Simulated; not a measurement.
## Structure optimisation: chromium, fcc

Level of theory: DFT, RPBE, plane waves (420 eV) with PAW, scalar-relativistic. (PAW data from PBE, frozen cores regenerated.)

k-point mesh 15×15×15, Fermi-Dirac smearing 0.05 eV, starting moments 1.50 μB. Cell and atoms relax.

Starting structure:

```xyz
1
Lattice="0.0000 1.8167 1.8167 1.8167 0.0000 1.8167 1.8167 1.8167 0.0000" Properties=species:S:1:pos:R:3 pbc="T T T"
Cr    0.0000    0.0000    0.0000
```

Task: The pressure at the start is 2.8 GPa. By how much does the volume change?

Result: From 11.99 to 12.14 Å³ per atom, 1.2 %. The final cell has a = 3.648 Å.

Task: How much energy does the relaxation gain?

Result: 1.3 meV per atom.

Task: Which magnetic state does it end in?

Result: non-magnetic.

The RPBE relaxation behind this needed 5.5 s on 2 threads of Arm Neoverse V2. The host was shared with other jobs. The program was a development build.
